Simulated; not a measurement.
BeBr2, CdCl2 type, relaxed with r2SCAN+rVV10, was run in a PAW code under altered settings. All numbers are computed, without spin polarisation but where a row says otherwise.

```xyz
3
Lattice="1.7428 1.0062 6.1129 -1.7428 1.0062 6.1129 0.0000 -2.0124 6.1129" Properties=species:S:1:pos:R:3 pbc="T T T"
Be    0.0000    0.0000    0.0000
Br    0.0000    0.0000    4.7466
Br    0.0000    0.0000   13.5920
```

The base run's other keys:
```yaml
kpoints:
  mp_grid: { grid: [4, 4, 4] }
hamiltonian:
  xc: hse06
scf:
  occupations: { method: fixed }
  n_extra_bands: 4
```

It takes 15 iterations with 1263 plane waves at 420 eV and 13 k points, and leaves a mean stress of +0.43 GPa. The gap over this mesh is 5.165 eV. It ran on 4 threads of Arm Neoverse N1 (shared host).

Outcomes, with energy and stress as changes against the base:
```
                                    setting    outcome  ΔF (meV/atom)  Δ mean stress (GPa)  gap on the mesh (eV)  iterations  wall time
                    hamiltonian.xc: lc_wpbe  converged              –                 -1.1                10.227          16       17 s
PBE hybrid, exx coeff 0.1, omega 0.2078 1/Å  converged              –                 +0.7                 4.506          12       13 s
   PBE hybrid, exx coeff 0.2, omega 0.1 1/Å  converged              –                 +0.2                 5.219          13       13 s
                  scf.exx.singularity: none  converged           -0.4                  0.0                 5.166          15       14 s
    scf.occupations: methfessel_paxton 0.05  converged            0.0                  0.0                 5.165          15       14 s
```
A dash marks a value that wasn't obtained or can't be compared. Stress is positive in compression. The base took 14 s.

- hamiltonian.xc: lc_wpbe. The mean stress moves by -1.1 GPa and the gap on the mesh by +5.062 eV (to 10.227). It's another functional on the same cell, so totals aren't comparable.
- PBE hybrid, exx coeff 0.1, omega 0.2078 1/Å. That is 10 % exact exchange, screened with ω = 0.2078 1/Å, against HSE06's 25 % screened at 0.208 1/Å. The mean stress moves by +0.7 GPa and the gap on the mesh by -0.658 eV (to 4.506). Totals of different functionals aren't comparable.
- PBE hybrid, exx coeff 0.2, omega 0.1 1/Å. That is 20 % exact exchange, screened with ω = 0.1 1/Å, against HSE06's 25 % screened at 0.208 1/Å. The mean stress moves by +0.2 GPa and the gap on the mesh by +0.054 eV (to 5.219). Totals of different functionals aren't comparable. The program warns that on this mesh the truncation of the exchange isn't bounded, so part of the change can be an error of the mesh.

Within 1 meV an atom, 0.1 GPa and 0.005 eV of the base stay: scf.exx.singularity: none; scf.occupations: methfessel_paxton 0.05.

Spin-orbit coupling is left out.

The stress of a hybrid is loosely converged in these runs.

The meshes of the hybrids are coarse, so their gaps aren't converged to the digits shown.
